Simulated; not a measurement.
# O on W(100): change of the work function, part 3 of 5

Aim: the work function of W(100) at several coverages of O (bridge site), and the dipole that each adsorbate carries.

Plane-wave DFT, PBE, built-in PAW (the session's first sound run).

So far, work function, upper face (eV): step 2 (the clean slab) 4.14; step 3 (21 atoms, coverage 0.25 ML, cell 2x2) 4.39.

## Step 4: Adsorbate added, k-mesh 5×5×1, coverage 0.5 ML

System of this step: W10O (O/W(100)). The cell holds 22 atoms: 20 W and 2 O. Cell: a = 6.320 Å, b = 6.320 Å, c = 25.870 Å, α = 90.0°, β = 90.0°, γ = 90.0°. Vacuum lies along c.

Another coverage, to see how the dipoles act on each other as their distance changes.

input.yaml

```yaml
crystal:
  lattice:
    - [6.32, 0.0, 0.0]
    - [0.0, 6.32, 0.0]
    - [0.0, 0.0, 25.8696648252]
  atoms:
    - { symbol: W, position: [0.0, 0.0, 0.3478978201] }
    - { symbol: W, position: [0.25, 0.25, 0.4089732152] }
    - { symbol: W, position: [0.0, 0.0, 0.4699303035] }
    - { symbol: W, position: [0.25, 0.25, 0.533451423] }
    - { symbol: W, position: [0.0, 0.0, 0.5885614981] }
    - { symbol: W, position: [0.0, 0.5, 0.3478978201] }
    - { symbol: W, position: [0.25, 0.75, 0.4089732152] }
    - { symbol: W, position: [0.0, 0.5, 0.4699303035] }
    - { symbol: W, position: [0.25, 0.75, 0.533451423] }
    - { symbol: W, position: [0.0, 0.5, 0.5885614981] }
    - { symbol: W, position: [0.5, 0.0, 0.3478978201] }
    - { symbol: W, position: [0.75, 0.25, 0.4089732152] }
    - { symbol: W, position: [0.5, 0.0, 0.4699303035] }
    - { symbol: W, position: [0.75, 0.25, 0.533451423] }
    - { symbol: W, position: [0.5, 0.0, 0.5885614981] }
    - { symbol: W, position: [0.5, 0.5, 0.3478978201] }
    - { symbol: W, position: [0.75, 0.75, 0.4089732152] }
    - { symbol: W, position: [0.5, 0.5, 0.4699303035] }
    - { symbol: W, position: [0.75, 0.75, 0.533451423] }
    - { symbol: W, position: [0.5, 0.5, 0.5885614981] }
    - { symbol: O, position: [0.25, 0.0, 0.6521021799] }
    - { symbol: O, position: [0.75, 0.5, 0.6521021799] }
kpoints:
  mp_grid: { grid: [5, 5, 1] }
hamiltonian:
  xc: pbe
scf:
  occupations: { method: fermi_dirac, width: 0.1 }
  convergence: { dr2_threshold: 1.0e-08 }
efield:
  axis: 3
  dipole_correction: true
  ramp_position: 0.97
  ramp_width: 0.06
relax:
  f_tol: 0.02
  max_steps: 60
  constraints: [{ sites: [0, 1, 5, 6, 10, 11, 15, 16] }]
output:
  bader: true
  dos: { projected: true, e_range: [-8, 4] }
  write_potential: true
  write_density: true
  volumetric_format: npy
```

On the command line:

```sh
dft run input.yaml --threads 4 --pin off --max-ram 12288MiB --backend cpu --events-out ev --progress --plain --runs-dir out
```

Numbers of over 12 decimals in the logs are rounded to 6 here.

The program printed:

```text
[...]
Crystal: 22 atoms, lattice volume = 1033.297 Å³
Basis set: ecut = 420 eV, 20275 PW (Γ), exchange–correlation on 90×90×360 points (8 copies of the dense FFT grid, shifted against one another)
Bands: 176, of which v1, the nominal top of the filled ones, is band 146 counted from 1 (145 counted from 0)
Symmetry: 8 space group operations
[...]
k-points: 9 of 25
[...]
SCF iter   1: F=—  HF=-208811.985746 eV  |F-HF|=—  |Δ(HF+E_count)|=         —  Δρ=8.17e-3  dr2=1.19e1  ethr=1.77e-3  p=-0.452 e·Å  D=-7.92e-2 V/Å  ΔV_dip=2.05 eV  dr2_dipole=4.23e0  V_vac-E_F(+/−)=6.44/4.40 eV  ⟨swp⟩=10.1  Hψ=8179  notcnv=0
[...]
SCF iter  10: F=-208811.768032 eV  HF=-208811.768032 eV  |F-HF|=2.52e-8  |Δ(HF+E_count)|=   1.71e-7  Δρ=3.57e-7  dr2=2.84e-9  ethr=3.42e-12  p=-0.476 e·Å  D=-8.34e-2 V/Å  ΔV_dip=2.16 eV  dr2_dipole=9.27e-12  V_vac-E_F(+/−)=6.41/4.25 eV  ⟨swp⟩=12.3  Hψ=12341  notcnv=0
SCF 1 converged in 10 iterations: F = -208811.768032 eV  dr2 = 2.84e-9
[...]
relax step   1: F+E_penalty+E_count = -208811.76803189 eV  Δ(F+E_penalty+E_count) = +0.000e0 eV  max|allowed force component| = 4.255e0 eV/Å  Δτ_max = 0.0000 Å  (10 SCF iters, accepted)
[...]
SCF iter   1: F=—  HF=-208815.142395 eV  |F-HF|=—  |Δ(HF+E_count)|=         —  Δρ=1.22e-2  dr2=1.72e1  ethr=3.10e-3  p=-0.476 e·Å  D=-8.34e-2 V/Å  ΔV_dip=2.16 eV  dr2_dipole=7.15e0  V_vac-E_F(+/−)=6.33/4.17 eV  ⟨swp⟩=5.8  Hψ=4616  notcnv=0
[...]
SCF iter  11: F=-208814.578143 eV  HF=-208814.578143 eV  |F-HF|=1.56e-8  |Δ(HF+E_count)|=   4.75e-8  Δρ=3.09e-7  dr2=1.89e-9  ethr=3.42e-12  p=-0.171 e·Å  D=-3.00e-2 V/Å  ΔV_dip=0.78 eV  dr2_dipole=1.52e-10  V_vac-E_F(+/−)=5.02/4.24 eV  ⟨swp⟩=11.4  Hψ=11543  notcnv=0
SCF 2 converged in 11 iterations: F = -208814.578143 eV  dr2 = 1.89e-9
[...]
relax step   2: F+E_penalty+E_count = -208814.57814311 eV  Δ(F+E_penalty+E_count) = -2.810e0 eV  max|allowed force component| = 1.166e0 eV/Å  Δτ_max = 0.1966 Å  (11 SCF iters, accepted)
[...]
SCF iter  11: F=-208814.556155 eV  HF=-208814.556155 eV  |F-HF|=8.00e-9  |Δ(HF+E_count)|=   3.23e-8  Δρ=2.63e-7  dr2=1.40e-9  ethr=3.42e-12  p=-0.080 e·Å  D=-1.40e-2 V/Å  ΔV_dip=0.36 eV  dr2_dipole=9.10e-11  V_vac-E_F(+/−)=4.61/4.25 eV  ⟨swp⟩=10.9  Hψ=11575  notcnv=0
SCF 3 converged in 11 iterations: F = -208814.556155 eV  dr2 = 1.40e-9
[...]
relax step   3: F+E_penalty+E_count = -208814.55615522 eV  Δ(F+E_penalty+E_count) = +2.199e-2 eV  max|allowed force component| = 1.766e0 eV/Å  Δτ_max = 0.1459 Å  (11 SCF iters, rejected (line search))
[...]
relax step   4: F+E_penalty+E_count = -208814.79955840 eV  Δ(F+E_penalty+E_count) = -2.214e-1 eV  max|allowed force component| = 1.571e-1 eV/Å  Δτ_max = 0.0684 Å  (10 SCF iters, accepted)
SCF iter   1: F=—  HF=-208814.803590 eV  |F-HF|=—  |Δ(HF+E_count)|=         —  Δρ=4.93e-4  dr2=8.19e-3  ethr=2.00e-5  p=-0.127 e·Å  D=-2.22e-2 V/Å  ΔV_dip=0.57 eV  dr2_dipole=7.03e-4  V_vac-E_F(+/−)=4.82/4.25 eV  ⟨swp⟩=2.0  Hψ=2632  notcnv=0
[...]
SCF iter   8: F=-208814.802599 eV  HF=-208814.802599 eV  |F-HF|=1.02e-8  |Δ(HF+E_count)|=   3.24e-8  Δρ=3.05e-7  dr2=2.53e-9  ethr=3.42e-12  p=-0.132 e·Å  D=-2.31e-2 V/Å  ΔV_dip=0.60 eV  dr2_dipole=8.54e-10  V_vac-E_F(+/−)=4.85/4.25 eV  ⟨swp⟩=11.7  Hψ=12056  notcnv=0
SCF 5 converged in 8 iterations: F = -208814.802599 eV  dr2 = 2.53e-9
relax step   5: F+E_penalty+E_count = -208814.80259857 eV  Δ(F+E_penalty+E_count) = -3.040e-3 eV  max|allowed force component| = 7.887e-3 eV/Å  Δτ_max = 0.0066 Å  (8 SCF iters, accepted)
[...]
SCF converged after 8 iterations
Free energy (F): -208814.802599 eV
[...]
Internal energy: -208814.125101 eV  (E = F + TS)
E sigma→0 (E₀):  -208814.463850 eV
Entropy (-TS):   -0.677498 eV (-30.795 meV/atom)
Fermi energy:    4.032489 eV
Dipole field:    D = -0.023156 V/Å  (p = -0.132231 e·Å, saw-weighted, corrected)
Work function:   Φ+ = 4.8479 eV   Φ− = 4.2488 eV
[...]
--- Forces (eV/Å), atoms counted from 1 ---
  atom   1  W     -0.02366093    -0.00000000     1.36615885
  atom   2  W      0.00000000     0.08501439    -1.37451568
  atom   3  W      0.00401103    -0.00000000     0.00788729
  atom   4  W      0.00000000    -0.00002753     0.00040679
  atom   5  W     -0.00215746    -0.00000000     0.00009652
  atom   6  W      0.02366093    -0.00000000     1.36615885
  atom   7  W      0.00000000    -0.08501439    -1.37451568
  atom   8  W     -0.00401103    -0.00000000     0.00788729
  atom   9  W      0.00000000     0.00002753     0.00040679
  atom  10  W      0.00215746    -0.00000000     0.00009652
  atom  11  W      0.02366093    -0.00000000     1.36615885
  atom  12  W      0.00000000    -0.08501439    -1.37451568
  atom  13  W     -0.00401103    -0.00000000     0.00788729
  atom  14  W      0.00000000     0.00002753     0.00040679
  atom  15  W      0.00215746    -0.00000000     0.00009652
  atom  16  W     -0.02366093    -0.00000000     1.36615885
  atom  17  W      0.00000000     0.08501439    -1.37451568
  atom  18  W      0.00401103    -0.00000000     0.00788729
  atom  19  W      0.00000000    -0.00002753     0.00040679
  atom  20  W     -0.00215746    -0.00000000     0.00009652
  atom  21  O      0.00000000    -0.00000000    -0.00006399
  atom  22  O     -0.00000000    -0.00000000    -0.00006399
  max |Σ_I F_I| component: 7.11e-6 eV/Å
--- Band table (eV; the first three rows and the last of 9) ---
  k-point 0: bands = [... 142 lower, 3.7539, 3.8779, 4.0405, 4.0658, 4.2152, 4.2554, 4.3028, 4.6596, ... 26 higher]
  k-point 1: bands = [... 142 lower, 3.7951, 3.8173, 3.9894, 4.1814, 4.1906, 4.2722, 4.4363, 4.6026, ... 26 higher]
  k-point 2: bands = [... 142 lower, 3.4787, 3.8823, 3.8850, 4.0931, 4.1059, 4.1934, 4.4353, 4.5014, ... 26 higher]
  k-point 8: bands = [... 142 lower, 3.6964, 3.7433, 3.7909, 3.8368, 3.8654, 4.0500, 4.0962, 4.1200, ... 26 higher]
--- Relaxed structure (5 steps of the walk, 4 accepted, 0 SCFs on fresh bases) ---
  F+E_penalty+E_count = -208814.80259857 eV   max|allowed force component| = 7.887e-3 eV/Å
  atoms:
    - { symbol: W, position: [0.0, 0.0, 0.347898] }
    - { symbol: W, position: [0.250000, 0.250000, 0.408973] }
    - { symbol: W, position: [0.00118053, 0, 0.470032] }
    - { symbol: W, position: [0.250000, 0.251424, 0.532300] }
    - { symbol: W, position: [0.022231, 0, 0.592509] }
    - { symbol: W, position: [0.0, 0.500000, 0.347898] }
    - { symbol: W, position: [0.250000, 0.750000, 0.408973] }
    - { symbol: W, position: [-0.00118053, 0.500000, 0.470032] }
    - { symbol: W, position: [0.250000, 0.748576, 0.532300] }
    - { symbol: W, position: [-0.022231, 0.500000, 0.592509] }
    - { symbol: W, position: [0.500000, 0.0, 0.347898] }
    - { symbol: W, position: [0.750000, 0.250000, 0.408973] }
    - { symbol: W, position: [0.498819, 0, 0.470032] }
    - { symbol: W, position: [0.750000, 0.248576, 0.532300] }
    - { symbol: W, position: [0.477769, 0.0, 0.592509] }
    - { symbol: W, position: [0.500000, 0.500000, 0.347898] }
    - { symbol: W, position: [0.750000, 0.750000, 0.408973] }
    - { symbol: W, position: [0.501181, 0.500000, 0.470032] }
    - { symbol: W, position: [0.750000, 0.751424, 0.532300] }
    - { symbol: W, position: [0.522231, 0.500000, 0.592509] }
    - { symbol: O, position: [0.250000, 0, 0.642792] }
    - { symbol: O, position: [0.750000, 0.500000, 0.642792] }
--- Bader charges: 22 sites ---
  site symbol  charge [e]  shift [e]
     0      W     -0.0879     0.0000
     1      W      0.0616     0.0000
     2      W      0.0370     0.0000
     3      W      0.0045     0.0000
     4      W      0.5052     0.0009
     5      W     -0.0879     0.0000
     6      W      0.0615     0.0000
     7      W      0.0370     0.0000
     8      W      0.0045     0.0000
     9      W      0.5052     0.0009
    10      W     -0.0879     0.0000
    11      W      0.0616     0.0000
    12      W      0.0370     0.0000
    13      W      0.0045     0.0000
    14      W      0.5052     0.0009
    15      W     -0.0879     0.0000
    16      W      0.0615     0.0000
    17      W      0.0370     0.0000
    18      W      0.0045     0.0000
    19      W      0.5052     0.0009
    20      O     -1.0407     0.0016
    21      O     -1.0407     0.0016
  estimated error of the sums over rays = 6.6e-4 e
```

Wall time 6.8 min (4 threads of Arm Neoverse V1, shared host); peak memory 4.2 GiB; 27 min of CPU time.

Relaxation path:

```tsv
step	energy less that of the first step (eV)	largest force component (eV/Å)
1	0.0000	4.2548
2	-2.8101	1.1660
3	-2.7881	1.7661
4	-3.0315	0.1571
5	-3.0346	0.0079
```

Relaxation step 3 was tried and not accepted.

The run keeps the 8 symmetry operations that it works with, so distortions that break them were not tested.

The atoms that moved most (Å):

```tsv
atom	dx	dy	dz	length
O21	0.000	0.000	-0.241	0.241
O22	0.000	0.000	-0.241	0.241
W20	0.140	0.000	0.102	0.174
W5	0.140	0.000	0.102	0.174
W10	-0.140	0.000	0.102	0.174
W15	-0.140	0.000	0.102	0.174
W4	0.000	0.009	-0.030	0.031
W19	0.000	0.009	-0.030	0.031
```

Final coordinates:

```
W O
1.0
     6.32000    0.00000    0.00000
     0.00000    6.32000    0.00000
     0.00000    0.00000   25.86966
W O
20 2
Direct
  0.00000 0.00000 0.34790
  0.25000 0.25000 0.40897
  0.00118 0.00000 0.47003
  0.25000 0.25142 0.53230
  0.02223 0.00000 0.59251
  0.00000 0.50000 0.34790
  0.25000 0.75000 0.40897
  0.99882 0.50000 0.47003
  0.25000 0.74858 0.53230
  0.97777 0.50000 0.59251
  0.50000 0.00000 0.34790
  0.75000 0.25000 0.40897
  0.49882 0.00000 0.47003
  0.75000 0.24858 0.53230
  0.47777 0.00000 0.59251
  0.50000 0.50000 0.34790
  0.75000 0.75000 0.40897
  0.50118 0.50000 0.47003
  0.75000 0.75142 0.53230
  0.52223 0.50000 0.59251
  0.25000 0.00000 0.64279
  0.75000 0.50000 0.64279
```

Numbers from this step:

* energy at zero smearing: -208814.4638 eV
* work function, upper face: 4.848 eV
* work function, lower face: 4.249 eV
* dipole along the normal: -0.1322 e·Å
* step between the vacuum levels: 0.5991 eV

The density of states has structure finer than the step of the table below, so its rows give means over 0.25 eV, whole bins alone (the curve runs from -8 to 1.98 eV). Peaks (eV: height): -5.080: 39.0, -3.520: 35.2, -2.950: 46.3, -2.470: 34.7, -2.140: 37.4, 1.140: 47.7, 1.620: 41.6.

Density of states against energy, zero at the Fermi level; means over each step:

```tsv
energy (eV)	density of states (states/eV a cell)
-7.75	1.61
-7.50	0.885
-7.25	1.54
-7.00	3.68
-6.75	3.92
-6.50	7.07
-6.25	10.6
-6.00	11.8
-5.75	13.4
-5.50	18.9
-5.25	13.7
-5.00	22.2
-4.75	15.8
-4.50	11.6
-4.25	19.1
-4.00	21.7
-3.75	19.5
-3.50	17.2
-3.25	12.5
-3.00	32.8
-2.75	23.6
-2.50	27.2
-2.25	26.0
-2.00	23.5
-1.75	23.4
-1.50	22.9
-1.25	21.7
-1.00	14.8
-0.75	14.2
-0.50	18.5
-0.25	17.4
0.00	19.5
0.25	19.3
0.50	17.6
0.75	16.1
1.00	18.8
1.25	23.1
1.50	27.2
1.75	26.7
```

Projected DOS per atom over height of the atomic layer and energy from the Fermi level. Layers: W4 W4 W4 W4 W4 O2 from below.

Ten even steps from '_' (0.01 states/eV) to '@' (2.80 states/eV), each cell a mean:
```
**======--__
**----::==..
==..::..--__
==..::..==__
%%......==__
**::....::__
--....::--__
==------==__
==--==----..
========--__
==++++++--..
::--::--::__
..----==::..
====--::::__
..::--::....
..--==--::**
__..::::--@@
__........**
________..==
____________
____________
____________
```
Columns: height of the atomic layer (Å) from 9 to 16.6 (not evenly spaced); rows upwards: energy from the Fermi level (eV) from -7.96 to 1.95.

The relaxation took 5 steps and lowered the energy by 3.0 eV; the largest force on the free atoms ends at 0.0079 eV/Å.

The covered face has 4.85 eV, +0.71 eV against the clean one; the bare back face has moved by -0.00 eV, a measure of how thin the slab is.

## Step 5: The covered slab, k-mesh 10×10×1, coverage 1 ML

System of this step: W5O (O/W(100)). The cell holds 6 atoms: 5 W and 1 O. Its edges and angles: a = 3.160 Å, b = 3.160 Å, c = 25.870 Å, α = 90.0°, β = 90.0°, γ = 90.0°. Vacuum lies along c.

Another coverage, to see how the dipoles act on each other as their distance changes.

input.yaml, the sections that differ from step 4:

```yaml
crystal:
  lattice:
    - [3.16, 0.0, 0.0]
    - [0.0, 3.16, 0.0]
    - [0.0, 0.0, 25.8696648252]
  atoms:
    - { symbol: W, position: [0.0, 0.0, 0.3478978201] }
    - { symbol: W, position: [0.5, 0.5, 0.4089732152] }
    - { symbol: W, position: [0.0, 0.0, 0.4699303035] }
    - { symbol: W, position: [0.5, 0.5, 0.533451423] }
    - { symbol: W, position: [0.0, 0.0, 0.5885614981] }
    - { symbol: O, position: [0.5, 0.0, 0.6521021799] }
kpoints:
  mp_grid: { grid: [10, 10, 1] }
relax:
  f_tol: 0.02
  max_steps: 60
  constraints: [{ sites: [0, 1] }]
output:
  bader: true
  write_potential: true
  write_density: true
  volumetric_format: npy
# hamiltonian, scf, efield: as in step 4
```

The program printed:

```text
[...]
Crystal: 6 atoms, lattice volume = 258.324 Å³
Basis set: ecut = 420 eV, 5087 PW (Γ), exchange–correlation on 48×48×360 points (8 copies of the dense FFT grid, shifted against one another)
Bands: 46, of which v1, the nominal top of the filled ones, is band 38 counted from 1 (37 counted from 0)
Symmetry: 4 space group operations
[...]
- { symbol: W, position: [0.0, 0.0, 0.597273] }
    - { symbol: O, position: [0.500000, 0.0, 0.640898] }
--- Bader charges: 6 sites ---
  site symbol  charge [e]  shift [e]
     0      W     -0.1002     0.0000
     1      W      0.0654     0.0000
     2      W      0.0522     0.0000
     3      W     -0.0651     0.0000
     4      W      1.0549     0.0016
     5      O     -1.0072     0.0016
  estimated error of the sums over rays = 7.2e-4 e
[key lines of the parts left out:]
SCF converged after 7 iterations
Free energy (F): -52487.969080 eV
Fermi energy:    3.813787 eV
Dipole field:    D = -0.065221 V/Å  (p = -0.093108 e·Å, saw-weighted, corrected)
Work function:   Φ+ = 5.8748 eV   Φ− = 4.1875 eV
```

Run time: 76 s. Hardware: 4 threads; peak memory 0.72 GiB; 5 min of CPU time.

Relaxation path:

```tsv
step	energy less that of the first step (eV)	largest force component (eV/Å)
1	0.0000	6.6658
2	-1.5254	2.4722
3	-1.7088	1.1469
4	-1.7515	0.3812
5	-1.7588	0.0400
6	-1.7589	0.0108
```

The run keeps the 4 symmetry operations that it works with, so distortions that break them were not tested.

The atoms that moved most (Å):

```tsv
atom	dx	dy	dz	length
O6	0.000	0.000	-0.290	0.290
W5	0.000	0.000	0.225	0.225
W4	0.000	0.000	-0.066	0.066
W3	0.000	0.000	0.026	0.026
```

The relaxed structure:

```xyz
6
Lattice="3.1600 0.0000 0.0000 0.0000 3.1600 0.0000 0.0000 0.0000 25.8697" Properties=species:S:1:pos:R:3
W     0.0000    0.0000    9.0000
W     1.5800    1.5800   10.5800
W     0.0000    0.0000   12.1829
W     1.5800    1.5800   13.7345
W     0.0000    0.0000   15.4513
O     1.5800    0.0000   16.5798
```

Running mean over 1.58 Å of the planar mean; the ramp of the sawtooth is left out. Table of electron's electrostatic potential energy less the Fermi level by z:

```tsv
z (Å)	electron's electrostatic potential energy less the Fermi level (eV)
4	4.19
5	4.18
6	4.10
7	3.36
8	-2.56
9	-11.2
10	-12.3
11	-12.4
12	-12.5
13	-12.7
14	-11.5
15	-11.4
16	-10.1
17	-0.0588
18	5.51
19	5.87
20	5.87
21	5.87
22	5.87
```

The relaxation took 6 steps and lowered the energy by 1.8 eV; the largest force on the free atoms ends at 0.011 eV/Å.

The covered face has 5.87 eV, +1.73 eV against the clean one; the bare back face has moved by -0.06 eV, a measure of how thin the slab is.

## Step 6: Work function against coverage

This step: plane-wave DFT, PBE, built-in PAW; work function against coverage.

The runs are now put side by side.

Numbers from this step:

- work function of the clean face: 4.140 eV
- largest change of the work function: 1.735 eV

Work function of the covered face against coverage:

```tsv
coverage (adsorbates/nm²)	work function of the covered face (eV)
0.00	4.14
2.50	4.39
5.01	4.85
10.01	5.87
```

The dipole per adsorbate comes from the change of the cell's dipole. Coverage, by row:

```tsv
coverage (1/nm²)	coverage (ML)	work function (eV)	change (eV)	dipole per adsorbate, positive end outwards (debye)	mean height of the added atoms over the highest substrate atom (Å)
2.504	0.25	4.39	0.2499	-0.266	1.336
5.007	0.5	4.848	0.7077	-0.375	1.301
10.01	1	5.875	1.735	-0.476	1.129
```

[end of part 3 of 5]

[Logs are printed without paths, hosts, clocks, repeated set-up lines and the standing remarks that a program may print on its own settings, such as how far it seeks lower states.]

[Hosts, paths, dates, database ids (printed as entryN), source tags and the programs' standing remarks are cut or masked in the printed files.]

[Maps of the electrostatic potential energy from the program leave out the sawtooth potential of an applied field or a dipole correction, so their vacuum need not be flat; planar profiles and work functions include it.]

[The density of states shown here was stored with 400 of the rows of the run's finer table, so its peaks can read low, often by over a quarter, or be missed, and its means over a window can be off by a tenth or more.]
